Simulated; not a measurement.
Single point with PBE, no spin polarisation. Cutoff 420 eV, PAW datasets, 6×6×6 Γ-centred k mesh, fermi-dirac filling (width 0.1 eV).

Computed maps in the lattice plane spanned by a (left to right, 6.73 Å, 20 points from zero) and b (bottom to top, 6.73 Å, 20 points from zero), 119° apart, at height 0.420 along c. The fields are smooth PAW ones with compensation charges, not the true ones near nuclei.

Valence density. Digits on a logarithmic scale: 0 up to 0.03 e/Å³, each further digit a factor of 1.6, 9 from 1.3 e/Å³ up:
```
12356787667888653100
13456776556665421000
34677765444443200001
56788754322221000013
79999753110000000025
99999642000000000246
99997531000000001358
99986420000000002468
99875321000000002468
77754333221000002467
77654444432000012456
77655666542000013456
87667887643101234567
87678998643223455678
76789998643345677777
56789987544567998766
55688876555789998755
45667766667899997643
34556677777999996432
13455788777999975311
```

**Question.** The cell is Ru2Se3. Which atoms lie within 0.2 Å of this plane, and where (fractions of a and b)?

**Answer.** Se at (0.66, 0.08), Se at (0.08, 0.66). The whole cell:
```xyz
10
Lattice="3.4234 5.7908 0.0000 3.4234 -5.7908 0.0000 0.0000 0.0000 -6.1285" Properties=species:S:1:pos:R:3 pbc="T T T"
Se    1.6946    0.0000   -3.0642
Se    5.1523    0.0000    0.0000
Se    2.5320    3.3714   -2.5727
Se    4.3149   -3.3714   -5.6370
Se    4.3149    3.3714   -5.6370
Se    2.5320   -3.3714   -2.5727
Ru    4.5230   -3.8845   -3.4718
Ru    2.3238    3.8845   -0.4075
Ru    2.3238   -3.8845   -0.4075
Ru    4.5230    3.8845   -3.4718
```

Origin: a known structure type with other elements, at an estimated volume, so it need not be a known compound. Caveats: many states at the Fermi level without spin polarisation, so a magnetic state may lie lower; atoms or cell far from equilibrium.

Time and hardware: the run behind this (10 atoms in its input) needed 7 min of wall time on one thread (processor not recorded). The program was a development build.
